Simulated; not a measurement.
Bands of BiSb

```yaml
crystal:
  lattice:
    - [5.35911, 0.00000, 0.00000]
    - [-2.67956, 4.64113, 0.00000]
    - [0.00000, 0.00000, 6.88058]
  atoms:
    - { symbol: Bi, position: [0.33333, 0.66667, 0.97087] }
    - { symbol: Bi, position: [0.66667, 0.33333, 0.47087] }
    - { symbol: Sb, position: [0.33333, 0.66667, 0.40513] }
    - { symbol: Sb, position: [0.66667, 0.33333, 0.90513] }
```

Atom numbers follow the list: Bi1, Bi2, Sb3, Sb4.

The cell was built from the wurtzite type and relaxed in the same program, and has space group P6_3mc; it needn't be a known or the stable phase.

Spin–orbit coupling is left out, though it moves levels of the heavy atoms by tenths of an eV or more.

All numbers below come from DFT, PBE, all-electron LAPW, scalar-relativistic.

Settings: a Γ-centred 8×8×5 k mesh, Fermi–Dirac smearing of 0.05 eV, basis error target 0.5 meV/atom, no spin polarisation.

Points in fractions of the reciprocal vectors of this cell: Γ (0, 0, 0), M (0.5, 0, 0), K (0.333, 0.333, 0), A (0, 0, 0.5), L (0.5, 0, 0.5), H (0.333, 0.333, 0.5). The path joins them by straight lines in the order Γ–M–K–Γ–A–L–H–A–L; legs that retrace an earlier one aren't tabulated. Energies are in eV from the Fermi level.

Problem. Metal or insulator at this level of theory?

Solution. No gap opens: metallic or semimetallic.

Problem. Tabulate bands 56 to 63, counted from the lowest band of the run, along the path.

Solution. 
```tsv
k (1/Å)	point	band 56	band 57	band 58	band 59	band 60	band 61	band 62	band 63
0.00	Γ	-3.29	-3.29	-1.84	-1.84	-1.74	-0.01	-0.01	1.84
0.17		-3.42	-2.97	-1.96	-1.93	-1.62	0.02	0.27	1.83
0.34		-3.68	-2.60	-2.30	-2.20	-1.22	0.30	0.91	1.99
0.51		-3.89	-2.92	-2.41	-2.25	-0.99	0.99	1.56	2.47
0.68	M	-3.97	-3.15	-2.49	-2.23	-0.94	1.46	1.82	2.89
0.77		-4.00	-3.18	-2.60	-2.02	-0.72	1.22	1.86	2.64
0.87		-3.96	-3.28	-2.80	-1.51	-0.23	0.79	1.82	2.15
0.97		-3.83	-3.44	-2.95	-0.90	0.07	0.60	1.61	1.76
1.07	K	-3.64	-3.64	-3.00	-0.34	-0.34	1.08	1.08	1.73
1.26		-4.07	-3.14	-2.82	-1.27	-0.11	0.36	1.73	1.78
1.46		-3.92	-2.55	-2.41	-2.12	-0.87	0.14	1.27	1.83
1.65		-3.48	-2.87	-2.01	-1.99	-1.54	0.01	0.37	1.81
1.85	Γ	-3.29	-3.29	-1.84	-1.84	-1.74	-0.01	-0.01	1.84
1.96		-3.25	-3.25	-1.92	-1.92	-1.58	0.06	0.06	1.63
2.08		-3.13	-3.13	-2.14	-2.14	-1.27	0.24	0.24	0.86
2.19		-2.94	-2.94	-2.42	-2.42	-1.44	0.50	0.50	0.76
2.31	A	-2.70	-2.70	-2.70	-2.21	-2.21	0.81	0.81	0.81
2.48		-2.82	-2.68	-2.68	-1.98	-1.98	0.67	0.67	1.10
2.64		-3.07	-2.59	-2.59	-1.63	-1.63	0.55	0.55	1.43
2.81		-3.28	-2.47	-2.47	-1.48	-1.48	0.39	0.39	1.91
2.98	L	-3.36	-2.41	-2.41	-1.46	-1.46	0.26	0.26	2.41
3.08		-3.49	-2.28	-2.28	-1.35	-1.35	0.25	0.25	2.12
3.18		-3.71	-2.10	-2.10	-1.06	-1.06	0.26	0.26	1.64
3.28		-3.86	-1.98	-1.98	-0.78	-0.78	0.41	0.41	1.17
3.37	H	-3.92	-1.94	-1.94	-0.69	-0.69	0.72	0.72	0.79
3.57		-3.73	-2.11	-2.11	-0.87	-0.87	0.27	0.27	1.22
3.76		-3.30	-2.44	-2.44	-1.36	-1.36	0.36	0.36	1.29
3.96		-2.87	-2.66	-2.66	-1.92	-1.92	0.62	0.62	1.21
4.16	A	-2.70	-2.70	-2.70	-2.21	-2.21	0.81	0.81	0.81
```

Time and hardware: the run behind this (4 atoms in its input) took 3.3 min of wall time on one thread (processor not recorded). Launch command: `dft run input.yaml --threads 1 --pin off --max-ram 3072MiB --backend cpu --events-out ev --progress --plain --runs-dir out`. The program was a development build.
